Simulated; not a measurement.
Method: DFT PBE, scalar-relativistic, plane waves, PAW. All cells share a 420 eV cutoff and Γ-centred k meshes spaced about 0.3 Å⁻¹ or finer (0.25 for metals, 2π included). Collinear spin where magnetic atoms keep a moment.

Relaxed structures of Rb3CrAs2, with energies over the first row. Coordination counts As atoms around Cr and Rb (those within 1.25 times the shortest such distance or 1.15 times the sum of covalent radii; a plus sign parts nearer from farther groups; the shortest distance is added where it is long for a bond; a slash parts the counts of unlike sites).

```tsv
#	form	sites	V (Å³/atom)	coordination	ΔE (meV/atom)	moments
1	P-6m2	Rb 1e, 2i; Cr 1b; As 2h	42.1	Rb 3/6 from 7.3 Å, Cr 6	0	ferromagnetic moments up to 3.3 μB
2	P-4m2	Rb 1b, 1a, 1c; Cr 1d; As 2g	37.4	Rb 4, Cr 4 from 3.1 Å	253	opposed, unequal moments up to 4.0 μB
```

A further structure, relaxed alike (opposed, unequal moments up to 4.0 μB):

Space group P-4m2 (No. 115). a = 5.312 Å, b = 5.312 Å, c = 7.716 Å, α = 90.00°, β = 90.00°, γ = 90.00°
| atom | site | symmetry | x | y | z |
| --- | --- | --- | --- | --- | --- |
| Rb | 2g | 2mm. | 0.5000 | 0.0000 | 0.3500 |
| Rb | 1a | -4m2 | 0.0000 | 0.0000 | 0.0000 |
| Cr | 1b | -4m2 | 0.5000 | 0.5000 | 0.0000 |
| As | 2g | 2mm. | 0.5000 | 0.0000 | 0.8135 |

Q: Place it among the others.

A: It falls between rows 1 and 2, 191 meV/atom above row 1, with space group P-4m2 (No. 115) and 36.3 Å³/atom. Counting As atoms around Cr and Rb, this cell has Rb 4/1+5, Cr 4 and row 1 has Rb 3/6 from 7.3 Å, Cr 6. Row 1 holds As–As pairs (shortest 2.39 Å); in this cell the shortest As–As distance is 4.73 Å. Rb on a site of symmetry 2mm is surrounded by 1 As at 3.58 Å, 2 Cr at 3.79 Å, 2 Rb at 3.79 Å, 5 As at 3.96–4.14 Å and 4 Rb at 4.41 Å; Rb on a site of symmetry -4m2 is surrounded by 4 As at 3.02 Å, 4 Cr at 3.76 Å and 4 Rb at 3.79 Å; Cr has 4 As at 3.02 Å and 8 Rb at 3.76–3.79 Å; As is surrounded by 2 Cr at 3.02 Å, 2 Rb at 3.02 Å, 1 Rb at 3.58 Å and 5 Rb at 3.96–4.14 Å.

Another magnetic order may lie lower. Cells relaxed within their symmetry can be saddle points.

Time and hardware: 3 of the runs behind this (PBE cell relaxation; inputs of 6 atoms) needed 5.3 to 7.1 min of wall time each, on one thread of Arm Neoverse V2. Launch command: `dft run input.yaml --threads 1 --pin off --max-ram 2560MiB --backend cpu --events-out ev --progress --plain --runs-dir out`. The hosts were shared, so the times are rough. The program was a development build.
